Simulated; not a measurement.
One slab under several functionals: bcc W (100), 5 layers

All-electron LAPW, scalar-relativistic, no spin–orbit coupling; no spin polarisation. Each functional has its own bulk lattice constant and relaxed 1×1 slab, with 16 to 20 Å of vacuum and a dipole correction.

```csv
functional,area (Å²),γ (J/m²),Φ (eV),Δd12 (%)
LDA,9.83,4.50,4.45,-10.7
PBEsol,9.95,4.42,?,-10.6
PBE,10.13,?,4.13,-10.5
r²SCAN,10.04,4.47,4.12,-11.1
```

Question: What belongs in the row "PBE", column "γ (J/m²)"?

Answer: 4.04.

Question: What belongs in the row "PBEsol", column "Φ (eV)"?

Answer: 4.25.

Time and hardware: 12 timed runs behind this needed 7.9 s to 7.7 min of wall time each (median 2.9 min), on 2 threads of various Arm Neoverse and Intel Xeon processors. Shared hosts; development build.
